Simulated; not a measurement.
# AgCl: a single-point run

The task is a single-point run on AgCl. The structure is shown as the input types it. The cell is built on a prototype (CsCl type) and needn't be the phase found in nature.

Program: an electronic-structure code. Level of theory: density functional or hybrid calculation with the settings of its input, plane waves (as first typed). These are calculated values, not measurements.

2 further runs of the same task are left out: 2 that didn't finish.

## (1) The starting structure

Symmetry: Pm-3m, No. 221, cubic system. Conventional cell: a = 3.396 Å, b = 3.396 Å, c = 3.396 Å, α = 90.00°, β = 90.00°, γ = 90.00°. Ag (site symmetry m-3m) is surrounded by 8 Cl at 2.94 Å. Cl (site symmetry m-3m) is surrounded by 8 Ag at 2.94 Å.

As a file:

```cif
data_structure
_symmetry_space_group_name_H-M 'Pm-3m'
_symmetry_Int_Tables_number 221
_cell_length_a 3.3956
_cell_length_b 3.3956
_cell_length_c 3.3956
_cell_angle_alpha 90.000
_cell_angle_beta 90.000
_cell_angle_gamma 90.000
_cell_volume 39.15
loop_
_atom_site_label
_atom_site_type_symbol
_atom_site_symmetry_multiplicity
_atom_site_Wyckoff_symbol
_atom_site_fract_x
_atom_site_fract_y
_atom_site_fract_z
_atom_site_occupancy
Ag1 Ag 1 a 0.00000 0.00000 0.00000 1
Cl1 Cl 1 b 0.50000 0.50000 0.50000 1
```

## (2) Input and run

Input file input.yaml:

```yaml
crystal:
  lattice:
    - [3.3955880382, 0.0, 0.0]
    - [0.0, 3.3955880382, 0.0]
    - [0.0, 0.0, 3.3955880382]
  atoms:
    - { symbol: Ag, position: [0.0, 0.0, 0.0] }
    - { symbol: Cl, position: [0.5, 0.5, 0.5] }
kpoints:
  mp_grid: { grid: [6, 6, 6] }
hamiltonian:
  xc: pbe
scf:
  occupations: { method: fixed }
  n_extra_bands: 4
  max_iter: 72
output:
  forces: true
  stress: true
  eigenvalues: true
basis:
  ecutwfc: 80
```

Run with:

```bash
> dft run input.yaml --threads 4 --pin off --max-ram 3686MiB --backend cpu --events-out ev --progress --plain --runs-dir out
```

Q: Will this input give a usable result? If not, why, and what should change?

The run converged and reported no error, with warnings (band overlap at count, cutoff below recommended, metallic iterate). It gives a pressure of 71 GPa, which is large; a structure far from rest gives such values too, whatever the setting.

Look at the input: basis.ecutwfc is 80. The basis cutoff is far too low: the plane waves can't represent the orbitals near the cores. The potentials' recommended cutoff is 420 eV.

To check: delete basis.ecutwfc (the default then holds).

Of two timed runs behind this (inputs of 2 atoms), the shorter needed 0.92 s of wall time and the longer 0.97 s, on 4 threads (processor not recorded). Of these: PBE single point, 0.92 s. The program was a development build.
